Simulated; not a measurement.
Structure optimisation: silver, simple cubic

Method: DFT, PBE, plane waves (420 eV) with PAW, scalar-relativistic.

k-point mesh 12×12×12, Fermi-Dirac smearing 0.1 eV, no spin polarisation. Cell and atoms relax.

Starting structure:

```xyz
1
Lattice="2.6410 0.0000 0.0000 0.0000 2.6410 0.0000 0.0000 0.0000 2.6410" Properties=species:S:1:pos:R:3 pbc="T T T"
Ag    0.0000    0.0000    0.0000
```

Problem. The pressure at the start is 11.6 GPa. By how much does the volume change?

Solution. From 18.42 to 20.85 Å³ per atom, 13.2 %. The final cell has a = 2.752 Å.

Problem. How much energy does the relaxation gain?

Solution. 76.1 meV per atom.

Path of the relaxation (the plane waves are chosen anew near the end, which can shift the energy a little):

```tsv
step	E − E(final) (meV/atom)	V (Å³/atom)	P (GPa)	max force (eV/Å)
0	76.09	18.421	11.61	0.000
1	2.06	21.212	-1.11	0.000
2	0.74	20.936	-0.29	0.000
3	0.62	20.846	-0.01	0.000
4	0.00	20.846	-0.05	0.000
```

Timing: the PBE relaxation behind this took 7.9 s (wall time) on one thread of Intel Xeon Platinum 8259CL (Skylake/Cascade Lake). The host was shared with other jobs. The program was a development build.
